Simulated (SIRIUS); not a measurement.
## AgAu in SIRIUS: the effect of functional

The system is AgAu.

```xyz
2
Lattice="3.0574 0.0000 0.0000 0.0000 3.0574 0.0000 0.0000 0.0000 4.2953" Properties=species:S:1:pos:R:3 pbc="T T T"
Ag    0.0000    0.0000    0.0000
Au    1.5287    1.5287    2.1476
```

The cell was built by a generator and needn't be a form met in nature.

Alike in all runs:

| Property | Result |
| --- | --- |
| Program | SIRIUS 7.12.0 |
| Task | single point |
| Potentials or basis | PseudoDojo 0.4.1 PBE standard (scalar relativistic) |
| Cutoff | 1127 eV |
| Density cutoff | 4507 eV |
| k mesh | 5 × 5 × 3 |
| Occupations | fermi-dirac, width 0.05 eV |
| Spin | no spin polarisation |

```csv
functional,pressure (GPa)
LDA,-19.2
PBEsol,-15.7
RPBE,-6.4
revPBE,-7.3
BLYP,-3.2
PW91,-9.9
AM05,-15.3
N12,-12.5
APBE,-7.7
PBEint,?
```

Question: What does the run with functional PBEint give?

Answer: Pressure -14.2 GPa.

Caveats: all runs use coarse meshes; the potentials were made for another functional, which shifts forces and pressure.

Runs at the PBE level aren't shown here.

Cost: 10 timed runs behind this (inputs of 2 atoms) took 34 to 50 s of wall time each (median 45 s), on one thread of AMD EPYC 7571. For example: BLYP single point, 34 s; revPBE single point, 50 s. The times give a sense of scale, and aren't a controlled comparison. The hosts were shared with other jobs, which can slow a run.
